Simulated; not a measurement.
All numbers below come from an electronic-structure code, DFT PBE, scalar-relativistic, plane waves, PAW. All cells share a 420 eV cutoff and Γ-centred k meshes spaced about 0.3 Å⁻¹ or finer (0.25 for metals, 2π included). No spin polarisation in the final relaxations.

Temperature and zero-point effects are left out. All come from trial cells, and lower structures may exist.

Problem. These unrelaxed guesses for Mg₅SiN₂ are each relaxed within their symmetry. Order them by the energy at which they end, lowest first.
A.

```
Mg Si N
1.0
     3.80000    0.00000    0.00000
    -1.90000    3.29090    0.00000
     0.00000    0.00000    9.20000
Mg Si N
5 1 2
Direct
  0.33333 0.66667 0.58000
  0.33333 0.66667 0.12000
  0.66667 0.33333 0.88000
  0.00000 0.00000 0.27000
  0.00000 0.00000 0.73000
  0.00000 0.00000 0.00000
  0.33333 0.66667 0.35000
  0.66667 0.33333 0.65000
```

B.

```
Mg Si N
1.0
    -1.90000    1.90000    7.97500
     1.90000   -1.90000    7.97500
     1.90000    1.90000   -7.97500
Mg Si N
5 1 2
Direct
  0.40500 0.90500 0.50000
  0.90500 0.40500 0.50000
  0.09500 0.59500 0.50000
  0.59500 0.09500 0.50000
  0.25000 0.75000 0.50000
  0.00000 0.00000 0.00000
  0.33300 0.33300 0.00000
  0.66700 0.66700 0.00000
```

C.

```
Mg Si N
1.0
     2.01500   -5.29000    0.00000
     2.01500    5.29000    0.00000
     0.00000    0.00000   10.82000
Mg Si N
10 2 4
Direct
  0.95200 0.04800 0.88300
  0.95200 0.04800 0.61700
  0.68800 0.31200 0.93000
  0.68800 0.31200 0.57000
  0.04800 0.95200 0.38300
  0.04800 0.95200 0.11700
  0.31200 0.68800 0.43000
  0.31200 0.68800 0.07000
  0.24000 0.76000 0.75000
  0.76000 0.24000 0.25000
  0.81000 0.19000 0.75000
  0.19000 0.81000 0.25000
  0.13500 0.86500 0.94000
  0.13500 0.86500 0.56000
  0.86500 0.13500 0.44000
  0.86500 0.13500 0.06000
```

Solution. C (ends in Cmcm, 0 meV/atom), A (ends in P3m1, 78 meV/atom), B (ends in I-4m2, 109 meV/atom).

With atoms moved at random, P3m1 went lower on a coarse mesh, which no converged run confirmed. Without a clear test, and held by symmetry: Cmcm and I-4m2.

Some types were kept out of the candidates beforehand, so the set may lack a known form.

Run times: 6 of the runs behind this (PBE cell relaxation; inputs of 8 to 16 atoms) took 21 s to 9.6 min of wall time each (median 1.7 min), on one thread of Intel Xeon Platinum 8259CL (Skylake/Cascade Lake). Launch command: `dft run input.yaml --threads 1 --pin off --max-ram 2560MiB --backend cpu --events-out ev --progress --plain --runs-dir out`. The hosts were shared with other jobs. The program was a development build.
